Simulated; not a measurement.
Computed with DFT PBE, scalar-relativistic, plane waves, PAW. Several structures of LuSc were relaxed, and the powder pattern of one of them was computed from 10° to 70° in 2θ (λ = 1.5406 Å; lines under 1 % are left out).

Cu Kα1 powder pattern (kinematic, no thermal factors).
2θ (°) (relative intensity): 16.70 (38), 30.16 (44), 33.77 (21), 34.67 (100), 45.90 (29), 51.66 (2), 53.56 (17), 56.51 (11), 60.99 (20), 62.70 (6), 64.83 (19), 65.39 (16)

Question: Which structure gives it?
A. Space group P4/mmm (No. 123), tetragonal, a = 3.370 Å, c = 4.714 Å. Lu is surrounded by 8 Sc at 3.35 Å and 4 Lu at 3.37 Å; Sc is surrounded by 8 Lu at 3.35 Å and 4 Sc at 3.37 Å.
B. Space group R-3m (No. 166), trigonal, a = 3.365 Å, c = 16.361 Å. Lu is surrounded by 6 Sc at 3.35 Å and 6 Lu at 3.36 Å; Sc has 6 Lu at 3.35 Å and 6 Sc at 3.36 Å.
C. Space group P-6m2 (No. 187), hexagonal, a = 3.419 Å, c = 5.304 Å. Lu has 6 Sc at 3.31 Å and 6 Lu at 3.42 Å; Sc is surrounded by 6 Lu at 3.31 Å and 6 Sc at 3.42 Å.

Answer: C. Its strongest line, at 2θ = 34.67°, has d = λ/(2 sin θ) = 2.586 Å and is the (1 0 1) reflection of the conventional P-6m2 cell with a = 3.419 Å, c = 5.304 Å. The others have their strongest lines at 32.6° (A); 32.6° (B).

The cells needn't be stable.
